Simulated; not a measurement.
**A substitution in LaCl3**

Method: PBEsol, scalar-relativistic; spin polarisation where moments were expected; PAW, 420 eV, Gaussian smearing of 0.05 eV.

LaCl3 was relaxed to zero pressure in the ReO3-type structure, built from a prototype.

The structure is cubic, space group Pm-3m (No. 221). Conventional cell: a = 5.522 Å, b = 5.522 Å, c = 5.522 Å, α = 90.00°, β = 90.00°, γ = 90.00°. La (site symmetry m-3m) has 6 Cl at 2.76 Å as nearest neighbours. Cl (site symmetry 4/mmm) is surrounded by 2 La at 2.76 Å. Neighbours are those within 15 % of a site's shortest distance, so a longer bond may be listed from one end only.

Results for LaCl3: a (Å) 5.522, V (Å³/atom) 42.08, shortest unlike bond (Å) 2.76, gap (eV) 4.34, B0 (GPa) 33, E_f (eV/atom) -2.35.

Problem. All Cl is replaced by I and the cell relaxed again in the same space group. What comes out?

Solution. LaI3: a (Å) 6.226, V (Å³/atom) 60.35, shortest unlike bond (Å) 3.11, gap (eV) 2.47, B0 (GPa) 21, E_f (eV/atom) -1.37.

The volume changes by +43.4 %, or +12.8 % in mean length, and the shortest unlike bond by 0.35 Å. The bulk modulus goes from 33.0 to 21.5 GPa. The formation energy moves by 0.98 eV/atom, so LaCl3 is the more strongly bound against its own elements. For Cl, I the 3 valence electrons of La just fill the anion's shell; these members are gapped.

Whether LaCl3 and LaI3 form in this structure isn't claimed. The heavy elements are treated without spin–orbit coupling. The PAW datasets are PBE ones. Gaps are (generalised) Kohn–Sham gaps. E_f is the formation energy from the elements run alike, at 0 K, without zero-point energy or any correction for the binding of gas molecules or dispersion between the molecules, chains or layers of the solid elements; it is good to about 0.01 eV/atom as a calculation.

All runs used the PAW datasets of the set soft_2.

Cost: 10 of the runs behind this (PBEsol single point; inputs of 4 atoms) took 2.4 to 17 s of wall time each (median 4.6 s), on 4 threads (processor not recorded). The program was a development build.
